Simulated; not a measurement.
# Cr₂Si₆Mo: stable or not

The cell was found from a structure generator's guess, not taken from experiment.

Theory: DFT PBE, scalar-relativistic, plane waves, PAW. The final run on the 9-atom cell used 420 eV, a Γ-centred 10×10×10 mesh, 0.10 eV smearing and no spin polarisation.

```
Cr Si Mo
1.0
     0.00000    3.83265    6.64006
     2.21780    0.00000    6.64006
     2.21780    3.83265    0.00000
Cr Si Mo
2 6 1
Direct
  0.83256 0.83256 0.16744
  0.16744 0.16744 0.83256
  0.16673 0.49452 0.50548
  0.50548 0.83327 0.16673
  0.83662 0.16338 0.83662
  0.49452 0.16673 0.83327
  0.83327 0.50548 0.49452
  0.16338 0.83662 0.16338
  0.50000 0.50000 0.50000
```

Energies over the elements count from the elements' standard structures at the same level, with no fitted energy shifts.

Question: These tests were run: energy against the elements; random kick, then relaxation without symmetry; phonons on a 2×2×2 q mesh; elastic tensor. What do they show?

Answer:

```
                                         test                         result
                  energy against the elements                  −0.39 eV/atom
random kick, then relaxation without symmetry                        returns
                    phonons on a 2×2×2 q mesh  no imaginary mode on the mesh
                               elastic tensor       least eigenvalue 112 GPa
```

It fails none of these tests. Whether a mixture of other phases lies lower isn't tested here.

Trial moments died out on the coarse mesh, so the last step has no spin; another magnetic start might hold. The kick test ran on a coarse mesh. The run for the phonons used a 10×10×10 k mesh and Fermi–Dirac smearing of 0.15 eV. The run for the elastic tensor used a 10×10×10 k mesh and Fermi–Dirac smearing of 0.15 eV.

Wall-clock times, where recorded: PBE single point (9 atoms), 5.3 s; PBE cell relaxation (3 runs, 9 atoms), 5.8 to 19 s each; PBE elastic-constant run (9 atoms), 12 min; PBE phonon run, 37 min. They ran on 4 threads of Intel Xeon 6975P-C (Granite Rapids). Launch command: `dft run input.yaml --threads 4 --pin off --max-ram 8192MiB --backend cpu --events-out ev --progress --plain --runs-dir out`. Each time covers all that its run computed. The hosts were shared, so the times are rough. The program was a development build.
